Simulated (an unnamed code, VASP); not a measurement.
Fe: VASP beside the unnamed code

```
Fe
1.0
     2.50653    0.00000    0.00000
    -1.25327    2.17072    0.00000
     0.00000    0.00000    3.96405
Fe
2
Direct
  0.33333 0.66667 0.25000
  0.66667 0.33333 0.75000
```

Alike in both runs: task single point; functional revPBE; k mesh 16 × 16 × 9; occupations fermi-dirac, width 0.1 eV; no spin polarisation.

```csv
,VASP,unnamed code
version,VASP 6.6.1,unnamed code
potentials or method,"VASP PAW PBE potentials, release 64 (Fe)","plane waves (420 eV) with PAW, scalar-relativistic"
plane-wave cutoff (eV),520,420
valence electrons in the cell,16,32
```

The unnamed code gave:

- pressure (GPa): -9.8
- largest component of the traceless stress (GPa): 0.18

Task: Which values does VASP return?

Result: Pressure (GPa): -10.2; largest component of the traceless stress (GPa): 0.32.

The two sets of potentials don't hold the same shells in valence.

Caveats: the PAW data sets were made with another functional, which shifts forces and pressure a little (VASP); the run has no spin polarisation. Spin polarisation is off, so any magnetic state and its effect on volume and gap are missing.

Run times:

|  | VASP | unnamed code |
| --- | --- | --- |
| wall time | not given | 2.9 s |
| run on | 1 core | 2 threads |
| processor | Intel Xeon Platinum 8559C (Emerald Rapids) | Arm Neoverse V1 |
| launch command | `mpirun -np 1 vasp_std > vasp.out` | not recorded |

Each run was timed once on a shared host, so it is rough. A run may also have computed things that aren't shown. The unnamed code was a development build. These times show the scale of the cost.
